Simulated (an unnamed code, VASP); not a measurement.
**One calculation of Ir, two programs**

INCAR

```
PREC = Accurate ; ENCUT = 600
EDIFF = 1E-6 ; ISMEAR = 0
SIGMA = 0.1 ; LREAL = F
LASPH = T ; NELM = 100
ALGO = Normal ; ISIF = 3
LWAVE = F ; LCHARG = F
GGA = PE ; IBRION = 2
NSW = 90 ; EDIFFG = -0.04
```

Contents of KPOINTS:

```
Automatic mesh
0
Gamma
  6 6 4
```

The input POSCAR:

```
Ir
1.0
    3.4412818680      0.0000000000      0.0000000000
   -1.7206409340      2.9802375193      0.0000000000
    0.0000000000      0.0000000000      5.6781150822
Ir
4
Direct
    0.3333333333      0.6666666667      0.4375000000
    0.6666666667      0.3333333333      0.9375000000
    0.6666666667      0.3333333333      0.5625000000
    0.3333333333      0.6666666667      0.0625000000
```

Input for the unnamed code:

```yaml
crystal:
  lattice:
    - [3.441281868, 0.0, 0.0]
    - [-1.720640934, 2.9802375193, 0.0]
    - [0.0, 0.0, 5.6781150822]
  atoms:
    - { symbol: Ir, position: [0.3333333333, 0.6666666667, 0.4375] }
    - { symbol: Ir, position: [0.6666666667, 0.3333333333, 0.9375] }
    - { symbol: Ir, position: [0.6666666667, 0.3333333333, 0.5625] }
    - { symbol: Ir, position: [0.3333333333, 0.6666666667, 0.0625] }
basis:
  ecutwfc: 420
kpoints:
  mp_grid: { grid: [6, 6, 4] }
hamiltonian:
  xc: pbe
scf:
  occupations: { method: gaussian, width: 0.1 }
  lower_state_search: "off"
output:
  forces: true
  stress: true
  eigenvalues: true
relax:
  adjacent_minimum: "off"
  f_tol: 0.04
  max_steps: 70
  cell: { stress_tol: 0.4 }
```

Alike in both runs: task relaxation of cell and atoms; functional PBE; k mesh 6 × 6 × 4; occupations gaussian, width 0.1 eV; no spin polarisation.

```csv
,VASP,unnamed code
version,VASP 6.6.1,unnamed code
potentials or method,"VASP PAW PBE potentials, release 64 (Ir)","scalar-relativistic, plane waves, PAW"
plane-wave cutoff (eV),600,420
valence electrons in the cell,36,68
```

The unnamed code gave:

- gap on the k mesh at the Fermi level, each at its own relaxed structure (eV): none
- relaxed volume (Å³/atom): 21.71
- relaxed cell length with the largest relative difference (Å): 6.342
- energy change over the relaxation (meV/atom): -2896

**Question.** Estimate VASP's values.

**Answer.** gap on the k mesh at the Fermi level, each at its own relaxed structure (eV): none; relaxed volume (Å³/atom): 21.64; relaxed cell length with the largest relative difference (Å): 6.330; energy change over the relaxation (meV/atom): -2741.

A gap of «none» marks a metal or a gap that the smearing closes. The two sets of potentials don't hold the same shells in valence.

Caveats: the volume moved by over 15 %. The runs have no spin-orbit coupling, so splittings on Ir are missing.
